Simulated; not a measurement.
## A series in volume scale on GaBi

Periodic Kohn-Sham DFT of a crystal at fixed atoms, scaled to volume_scale times the given cell; pressure positive in compression, energy less spherical unpolarised free atoms, largest_vzz the field gradient of largest size among the nuclei. The results are calculated, by an electronic-structure code.

The cell before it is scaled or strained (space group F-43m, No. 216):
```
cell vectors (Å)
   0.0000     3.2264     3.2264
   3.2264     0.0000     3.2264
   3.2264     3.2264     0.0000
atoms (fractions of the cell vectors)
Ga  0.00000  0.00000  0.00000
Bi  0.25000  0.25000  0.25000
```

Settings of every row: method all-electron LAPW; functional PBE; relativity scalar; k mesh 10x10x10; filling fermi-dirac; smearing width 0.03 eV; basis error target 0.5 meV/atom; nucleus gaussian.

Atom start moment: 0 on all atoms.

Limits: no spin-orbit coupling on heavy atoms; the cell comes from a prototype or a list of computed structures and needn't be the stable phase.

| row | volume scale | V (Å³/atom) | energy less free atoms (eV/atom) | pressure (GPa) |
| --- | --- | --- | --- | --- |
| 1 | 0.95 | 31.906 | -3.3703 | 2.071 |
| 2 | 0.975 | 32.746 | -3.3782 | 0.966 |
| 3 | 1 | 33.585 | ? | ? |
| 4 | 1.025 | 34.425 | -3.3785 | -0.819 |
| 5 | 1.05 | 35.265 | -3.3723 | -1.541 |

Question: what energy less free atoms and pressure should row 3 give?

Worked fit of energy less free atoms. Take u = (V_r/V)^(2/3) − 1 with V_r = 33.585 Å³ an atom, which is twice the finite (Eulerian) strain; such expansions in the strain, on which the Birch-Murnaghan equation of state is built, carry the rest volume and the bulk modulus. The shown rows have u = 0.03478, 0.01701, -0.01633, -0.03202. Least squares give energy less free atoms = −3.38069 + 0.0061 × u + 8.395 × u² eV/atom; a straight line predicts inner rows, each left out in turn, worse (root mean square 0.0054 against 0.00012 eV/atom). The rows lie off it by 0.0000, 0.0000, 0.0001, 0.0000. Its lowest point lies at u = -0.0004, or V = 33.6 Å³ an atom, and the curvature there gives the bulk modulus at fixed shape and fractions, B = (4/9)(1 + u)² E″(u)/V = 35.6 GPa. The withheld row has u = 0, so the fit gives −3.38069 + 0.0061 × (0) + 8.395 × (0)² = -3.3807 eV/atom.

The calculation gave -3.3807 eV/atom. The fit meets it to the printed digit.

Worked fit of pressure. Take u = (V_r/V)^(2/3) − 1 with V_r = 33.585 Å³ an atom, which is twice the finite (Eulerian) strain; such expansions in the strain, on which the Birch-Murnaghan equation of state is built, carry the rest volume and the bulk modulus. The shown rows have u = 0.03478, 0.01701, -0.01633, -0.03202. Least squares give pressure = 0.0101 + 53.586 × u + 161.99 × u² GPa; a straight line predicts inner rows, each left out in turn, worse (root mean square 0.1 against 0.0066 GPa). The rows lie off it by 0.001, -0.002, 0.003, -0.001. The pressure vanishes at u = -0.0002, or V = 33.59 Å³ an atom, and there the bulk modulus at fixed shape and fractions is B = −V dP/dV = (2/3)(1 + u) dP/du = 35.7 GPa. The withheld row has u = 0, so the fit gives 0.0101 + 53.586 × (0) + 161.99 × (0)² = 0.010 GPa.

The calculation gave 0.011 GPa. The fit lies 0.001 GPa (9.1 % of the value, 0.028 % of the column's range) below it, one unit of the last digit.

Run times: 5 timed runs behind this (inputs of 2 atoms) needed 41 to 50 s of wall time each (median 42 s), on one thread (processor not recorded). The program was a development build.
